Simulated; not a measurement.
Level: r2SCAN, collinear spin; 500 eV; 6×6×6 Γ-centred mesh; gaussian occupations (width 0.0779 eV); the program, fixed geometry.

Computed maps in the lattice plane spanned by b (left to right, 3.96 Å, 12 points from zero) and c (bottom to top, 3.96 Å, 12 points from zero), 90° apart, at height 0.000 along a. The fields are smooth PAW ones with compensation charges, not the true ones near nuclei.

Valence density. Digits on a logarithmic scale: 0 up to 0.03 e/Å³, each further digit a factor of 1.6, 9 from 1.3 e/Å³ up:
```
999689998699
996568986569
765445554456
986433333468
998532223589
999532123599
998532223589
986433333468
765445554456
996568986569
999689998699
999799999799
```

**Question.** The cell is FePbO3. Which atoms lie within 0.2 Å of this plane, and where (fractions of b and c)?

**Answer.** Fe at (0.00, 0.00), O at (0.50, 0.00), O at (0.00, 0.50). The whole cell:
```xyz
5
Lattice="3.9594 0.0000 0.0000 0.0000 3.9594 0.0000 0.0000 0.0000 3.9594" Properties=species:S:1:pos:R:3 pbc="T T T"
Fe    0.0000    0.0000    0.0000
O     1.9797    0.0000    0.0000
O     0.0000    1.9797    0.0000
O     0.0000    0.0000    1.9797
Pb    1.9797    1.9797    1.9797
```

Magnetic state (reached from a saved solution, and it need not be the lowest): Fe1 up.

Origin: a known structure type with other elements, at an estimated volume, so it need not be a known compound. Caveats: atoms or cell far from equilibrium.

The run behind this (5 atoms in its input) took 77 s on one thread (processor not recorded). The program was a development build.
